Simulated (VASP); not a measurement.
AlGaAs2:

```
Al As Ga
1.0
     3.74673    0.00000    0.00000
     0.00000    3.74673    0.00000
     0.00000    0.00000    5.30000
Al As Ga
1 2 1
Direct
  0.00000 0.00000 0.00000
  0.00000 0.00000 0.50000
  0.50000 0.50000 0.00000
  0.50000 0.50000 0.50000
```

The cell was built by a generator and needn't be a form met in nature.

Base run:

* Program: VASP 6.6.1
* Functional: PBE
* Potentials or basis: VASP PAW PBE potentials, release 64 (Al, As, Ga_d)
* Cutoff: 520 eV
* k mesh: 6 × 6 × 4
* Occupations: fermi-dirac, width 0.02 eV
* Spin: no spin polarisation

Its results: band gap on the k mesh none (metal or under the smearing width); pressure 2.3 GPa.

Question: The run is repeated on the same cell with these changes: functional from PBE to LDA; potentials or basis from VASP PAW PBE potentials, release 64 (Al, As, Ga_d) to VASP PAW LDA potentials, release 64 (Al, As, Ga_d). What comes out?

Answer: Band gap on the k mesh none (metal or under the smearing width); pressure -2.8 GPa.

Wall times with 4 atoms in the input: LDA single point, 27 s; PBE single point, 28 s. They ran on one MPI rank of AMD EPYC 7R13 (Zen 3). Launch command: `mpirun -np 1 vasp_std > vasp.out`. This isn't a like-for-like benchmark. The hosts were shared with other jobs, which can slow a run.
